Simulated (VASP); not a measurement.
Write the native input for VASP 6.6.1 that does the following.

```yaml
Task: single point
Functional: PBE
Dispersion: D3(BJ)
Potentials_or_basis: VASP PAW PBE potentials, release 64 (B, As)
Cutoff: 520 eV
k_mesh: 9 × 9 × 1
Occupations: gaussian, width 0.02 eV
Spin: no spin polarisation
Dipole_correction: yes
Further_INCAR_settings: ALGO = Normal; EDIFF = 1e-06; NBANDS = 11
```

The structure of BAs lies in POSCAR:

```
BAs
1.0
    3.3752582386      0.0000000000      0.0000000000
   -1.6876291193      2.9230593790      0.0000000000
    0.0000000000      0.0000000000     28.0000000000
B As
1 1
Direct
    0.3333333333      0.6666666667      0.5000000000
    0.6666666667      0.3333333333      0.5000000000
```

The cell was built by a generator and needn't be a form met in nature.

These files were run (other wordings do the same):

INCAR

```
SYSTEM = BAs
PREC = Accurate ; ENCUT = 520
EDIFF = 1E-6 ; ISMEAR = 0
SIGMA = 0.02 ; LREAL = .False.
LASPH = .True. ; NELM = 80
ALGO = Normal ; ISIF = 2
LWAVE = .False. ; LCHARG = .False.
LDIPOL = .True. ; IDIPOL = 3
DIPOL = 0.5 0.5 0.500 ; GGA = PE
IVDW = 12 ; NBANDS = 11
```

KPOINTS

```
Automatic mesh
0
Gamma
  9 9 1
  0 0 0
```

Potentials or basis: VASP PAW PBE potentials, release 64 (B, As).

The run is started by

```sh
$ cat potpaw_PBE.64/B/POTCAR potpaw_PBE.64/As/POTCAR > POTCAR
$ mpirun -np 1 vasp_std > vasp.out
```

It gave:

```json
{
 "Band gap on the k mesh": "0.74 eV, direct",
 "Dispersion energy per atom": "-0.131 eV"
}
```

It took 53 s on 1 thread of AMD EPYC 7R43 64-Core Processor (Zen 3), with other jobs on the host, peak memory 0.39 GiB.
